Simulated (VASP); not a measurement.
The system is Ir.

```
Ir
1.0
     2.57016    0.00000    0.00000
     0.00000    2.57016    0.00000
     0.00000    0.00000    2.57016
Ir
1
Direct
  0.00000 0.00000 0.00000
```

This isn't the form of Ir at room conditions, which is fcc.

Base run:

```yaml
Program: VASP 6.6.1
Functional: PBE
Potentials_or_basis: VASP PAW PBE potentials, release 64 (Ir)
Cutoff: 520 eV
k_mesh: 14 × 14 × 14
Occupations: gaussian, width 0.05 eV
Spin: no spin polarisation
```

Its results: band gap on the k mesh none (metal or under the smearing width); pressure 0.1 GPa.

Question: The run is repeated on the same cell with these changes: occupations from gaussian, width 0.05 eV to fermi-dirac, width 0.15 eV; further incar settings from ALGO = Normal; EDIFF = 1e-07; NBANDS = 10 to ALGO = Fast; EDIFF = 1e-06; NBANDS = 10. What comes out?

Answer: Band gap on the k mesh none (metal or under the smearing width); pressure 0.7 GPa.

Not every run made on this cell is shown here.

Of two timed runs behind this (PBE single point), the shorter took 9.8 s of wall time and the longer 11 s, on one MPI rank of AMD EPYC 9R45 (Zen 5). Launch command: `mpirun -np 1 vasp_std > vasp.out`. The hosts were shared, so the times are rough.
